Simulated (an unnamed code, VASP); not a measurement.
**SiS2: VASP beside the unnamed code**

POSCAR

```
SiS2
1.0
    3.2811377179      0.0000000000      0.0000000000
   -1.6405688589      2.8415486170      0.0000000000
    0.0000000000      0.0000000000      5.8925371355
Si S
1 2
Direct
    0.0000000000      0.0000000000      0.0000000000
    0.3333333333      0.6666666667      0.2228893843
    0.6666666667      0.3333333333      0.7771106157
```

File INCAR.step1:

```
SYSTEM = SiS2
PREC = Accurate
ENCUT = 520
EDIFF = 1E-5
ISMEAR = 0
SIGMA = 0.01
LREAL = .FALSE.
LASPH = .TRUE.
NELM = 100
ALGO = Normal
ISIF = 2
LWAVE = .TRUE.
LCHARG = .FALSE.
NBANDS = 15
GGA = PE
```

INCAR.step2

```
SYSTEM = SiS2
PREC = Accurate
ENCUT = 520
EDIFF = 1E-6
ISMEAR = 0
SIGMA = 0.01
LREAL = .FALSE.
LASPH = .TRUE.
NELM = 100
ALGO = Normal
ISIF = 2
LWAVE = .FALSE.
LCHARG = .FALSE.
GGA = PE
LHFCALC = .TRUE.
HFSCREEN = 0.2079
PRECFOCK = Normal
NBANDS = 15
ISTART = 1
```

Contents of KPOINTS:

```
regular mesh
0
G
  6 6 2
  0 0 0
```

Input for the unnamed code:

```yaml
crystal:
  lattice:
    - [3.2811377179, 0.0, 0.0]
    - [-1.6405688589, 2.841548617, 0.0]
    - [0.0, 0.0, 5.8925371355]
  atoms:
    - { symbol: Si, position: [0.0, 0.0, 0.0] }
    - { symbol: S, position: [0.3333333333, 0.6666666667, 0.2228893843] }
    - { symbol: S, position: [0.6666666667, 0.3333333333, 0.7771106157] }
kpoints:
  mp_grid: { grid: [6, 6, 2] }
hamiltonian:
  xc: hse06
scf:
  occupations: { method: fixed }
  n_extra_bands: 4
output:
  forces: true
  stress: true
  eigenvalues: true
  write_density: true
  write_potential: true
  elf: true
  volumetric_format: npy
```

The cell was built by a generator and needn't be a form met in nature.

Alike in both runs: task single point; functional HSE06; k mesh 6 × 6 × 2; no spin polarisation.

|  | VASP | unnamed code |
| --- | --- | --- |
| version | VASP 6.6.1 | unnamed code |
| potentials or method | VASP PAW PBE potentials, release 64 (Si, S) | plane waves, PAW |
| plane-wave cutoff (eV) | 520 | 420 |
| occupations | gaussian, width 0.01 eV | fixed |
| valence electrons in the cell | 16 | 16 |

```tsv
	VASP	unnamed code	unnamed code less VASP
gap on the k mesh at the Fermi level (eV)	2.24	2.24	+0.009
pressure (GPa)	-1.1	-0.6	+0.49
largest component of the traceless stress (GPa)	0.16	0.14	-0.013
rms of the force components (eV/Å)	0.158	0.136	-0.0221
```

Atom by atom the forces differ by 0.022 eV/Å (rms over components). The unnamed code warned: «stress_exchange_threshold_loose».

Caveats: the k mesh is coarse (spacing up to 0.53 Å⁻¹), so the values aren't converged, least of all with exact exchange; the PAW data sets were made with another functional, which shifts forces and pressure a little (VASP); this functional lacks dispersion, which binds the layers, so the pressure and a relaxed spacing across them are unreliable. A k mesh can miss the band edges.

Run times:

- unnamed code: 10 s of wall time on 4 threads of an Arm Neoverse N1, started by `dft run input.yaml --threads 4 --pin off --max-ram 3686MiB --backend cpu --events-out ev --progress --plain --runs-dir out`.

Each run was timed once on a host shared with other jobs, which can slow it. A time includes anything else that the run computed. The unnamed code was a development build.
